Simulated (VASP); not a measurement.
Set up this calculation in VASP 6.6.1, as the native input.

```
Task                   : relaxation of the atoms
Functional             : LDA
Potentials or basis    : VASP PAW LDA potentials, release 64 (N)
Cutoff                 : 520 eV
k mesh                 : 1 × 1 × 1
Occupations            : gaussian, width 0.05 eV
Spin                   : no spin polarisation
Further INCAR settings : ALGO = Fast; EDIFF = 1e-06; IBRION = 2; EDIFFG = -0.02; NSW = 60
```

The structure of N2 lies in POSCAR:

```
N
1.0
   10.0000000000      0.0000000000      0.0000000000
    0.0000000000     10.5000000000      0.0000000000
    0.0000000000      0.0000000000     11.0000000000
N
2
Direct
    0.5000000000      0.5000000000      0.5513627273
    0.5000000000      0.5000000000      0.4486372727
```

One way to write it, as run:

INCAR

```
SYSTEM = N
PREC = Accurate
ENCUT = 520
EDIFF = 1E-6
ISMEAR = 0
SIGMA = 0.05
LREAL = .False.
LASPH = .True.
NELM = 60
ALGO = Fast
ISIF = 2
LWAVE = .False.
LCHARG = .False.
GGA = CA
IBRION = 2
NSW = 60
EDIFFG = -0.02
```

KPOINTS

```
Automatic mesh
0
Gamma
  1 1 1
  0 0 0
```

Potentials or basis: VASP PAW LDA potentials, release 64 (N).

Launch:

```sh
$ cat potpaw_LDA.64/N/POTCAR > POTCAR
$ mpirun -np 1 vasp_std > vasp.out
```

Results of the run:

| Quantity | Value |
| --- | --- |
| Energy gained by relaxing | 26.2 meV/atom |
| Ionic steps | 6 |
| Largest force after relaxing | 0.010 eV/Å |
| Gap between the frontier levels | 8.09 eV |

Caveat: the standard files for N, O and F lose accuracy on very short bonds.

It took 2 min on 1 thread of Intel(R) Xeon(R) Platinum 8488C (Sapphire Rapids) (shared host), peak memory 0.68 GiB.
